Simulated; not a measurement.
Level of theory: DFT PBE, scalar-relativistic, plane waves, PAW. All cells share a 420 eV cutoff and Γ-centred k meshes spaced at most about 0.3 Å⁻¹ (about 0.25 or finer for metals, 2π included). No spin polarisation in the final relaxations.

Each of these unrelaxed guesses is relaxed in cell and atoms within its symmetry. A guess keeps its type if space group and coordination stay and the shape of the cell changes little (axis ratios within about 15 %, angles within 6°); the volume may change.

1. Ir5Ru

```
Ru Ir
1.0
     2.71012    0.00000    0.00000
     0.00000    2.71012    0.00000
     0.00000    0.00000   11.49807
Ru Ir
1 5
Direct
  0.00000 0.00000 0.50000
  0.00000 0.00000 0.83333
  0.50000 0.50000 0.00000
  0.00000 0.00000 0.16667
  0.50000 0.50000 0.33333
  0.50000 0.50000 0.66667
```

2. Mo2WS6 (collinear spin from parallel moments)

```
Mo W S
1.0
     2.39767    0.00000    0.00000
    -1.19883    2.07644    0.00000
     0.00000    0.00000   39.15918
Mo W S
2 1 6
Direct
  0.00000 0.00000 0.66667
  0.00000 0.00000 0.33333
  0.00000 0.00000 0.00000
  0.33333 0.66667 0.69650
  0.33333 0.66667 0.02983
  0.33333 0.66667 0.36316
  0.33333 0.66667 0.97017
  0.33333 0.66667 0.30350
  0.33333 0.66667 0.63684
```

Q: Which guesses survive the relaxation?

A: Guess 1 keeps its type.

```tsv
guess	kept	start group	end group	V start (Å³/atom)	V end	b/a and c/a, end over start	nearest neighbours start	nearest neighbours end
1	yes	P4/mmm	P4/mmm	14.1	14.4	1.00, 1.00	Ir 12, Ru 12	Ir 12, Ru 12
2	no	P-6m2	P-6m2	21.7	22.8	1.00, 0.45	Mo 6, S 3, W 6	Mo 6, S 3, W 6
```

Neighbours count within 15 % of an atom's shortest distance; end groups are read at 0.02 Å (0.05 Å in metals).

Weakly bound directions are ill-defined at this level, which has no dispersion term (Mo2WS6 P-6m2). Spin–orbit coupling, which can matter for Ir and W, is left out. Cells relaxed within their symmetry can be saddle points.

Of two of the runs behind this (PBE cell relaxation; inputs of 6 to 9 atoms), the shorter took 2.5 min of wall time and the longer 4.5 min, on 1 to 4 threads of Arm Neoverse N1. Launch command of the longer: `dft run input.yaml --threads 1 --pin off --max-ram 2560MiB --backend cpu --events-out ev --progress --plain --runs-dir out`. The hosts were shared, and the program was a development build.
